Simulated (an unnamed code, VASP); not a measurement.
# Two plane-wave programs on Ni

```
Ni
1.0
    -1.37424    1.37424    1.37424
     1.37424   -1.37424    1.37424
     1.37424    1.37424   -1.37424
Ni
1
Direct
  0.00000 0.00000 0.00000
```

Alike in both runs: functional PBEsol; k mesh 28 × 28 × 28; occupations gaussian, width 0.1 eV; no spin polarisation.

The unnamed code relaxed the structure, and its values are those at the end. VASP's run is a single point on that final structure, the one shown.

|  | VASP | unnamed code |
| --- | --- | --- |
| version | VASP 6.6.1 | unnamed code |
| potentials or method | VASP PAW PBE potentials, release 64 (Ni) | scalar-relativistic, plane waves, PAW |
| plane-wave cutoff (eV) | 520 | 420 |
| valence electrons in the cell | 10 | 18 |

|  | VASP | unnamed code | unnamed code less VASP |
| --- | --- | --- | --- |
| gap on the k mesh at the Fermi level (eV) | none | none | - |
| pressure (GPa) | 0.0 | 0.0 | +0.03 |

A gap of «none» marks a metal or a gap that the smearing closes. The two sets of potentials don't hold the same shells in valence.

Caveats: the PAW data sets were made with another functional, which shifts forces and pressure a little (VASP); the run has no spin polarisation. Spin polarisation is off, so any magnetic state and its effect on volume and gap are missing.
